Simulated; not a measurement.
A trial cell of GaAs, before relaxation:

```cif
data_structure
_symmetry_space_group_name_H-M 'P4_2/mmc'
_symmetry_Int_Tables_number 131
_cell_length_a 3.5811
_cell_length_b 3.5811
_cell_length_c 6.2965
_cell_angle_alpha 90.000
_cell_angle_beta 90.000
_cell_angle_gamma 90.000
_cell_volume 80.75
loop_
_atom_site_label
_atom_site_type_symbol
_atom_site_symmetry_multiplicity
_atom_site_Wyckoff_symbol
_atom_site_fract_x
_atom_site_fract_y
_atom_site_fract_z
_atom_site_occupancy
Ga1 Ga 2 d 0.50000 0.00000 0.00000 1
As1 As 2 e 0.00000 0.00000 0.25000 1
```

Theory: DFT PBE, scalar-relativistic, plane waves, PAW. Cutoff 420 eV, Gaussian smearing, Γ-centred meshes. Cell and atoms relax first on a coarse mesh and then on a finer one. In between, the cell is made exact in the group found at 0.06 Å. In metals the finer mesh still leaves noise of several meV/atom or more. The steps can't lower the symmetry of their start. No spin polarisation.

A guess keeps its type if space group and coordination stay and the shape of the cell changes little (axis ratios within about 15 %, angles within 6°); the volume may change.

Problem. Will the relaxed cell still be of the starting type?

Solution. It keeps its type. The symmetry stays P4_2/mmc (No. 131). The volume per atom grows by 23.0 %, from 20.2 to 24.8 Å³. The shortest distance goes from 2.38 Å (Ga–As) to 2.56 Å (Ga–As). The ratio c/a of the conventional cell changes by a factor of 1.02. Counting neighbours within 15 % of an atom's shortest distance, the start has As 4, Ga 4 and the end As 4, Ga 4.

The last run used a 12×12×8 mesh (in the run's order of axes) for its 4-atom cell and Gaussian smearing of 0.10 eV. Symmetry constrained the relaxation, so the result can be a saddle point. Another cell of GaAs relaxed alike, in Fm-3m, lies 221 meV/atom lower, so this cell isn't the stable form at this level.

Wall time of the runs, where recorded: PBE single point (4 atoms), 4.1 s; PBE cell relaxation (3 runs, 2 to 4 atoms), 20 s to 2.5 min each. They ran on one thread of AMD EPYC 7R43 (Zen 3) or Intel Xeon Platinum 8375C (Ice Lake). Launch command: `dft run input.yaml --threads 1 --pin off --max-ram 2048MiB --backend cpu --events-out ev --progress --plain --runs-dir out`. This isn't a like-for-like benchmark. The hosts were shared, so the times are rough. The program was a development build.
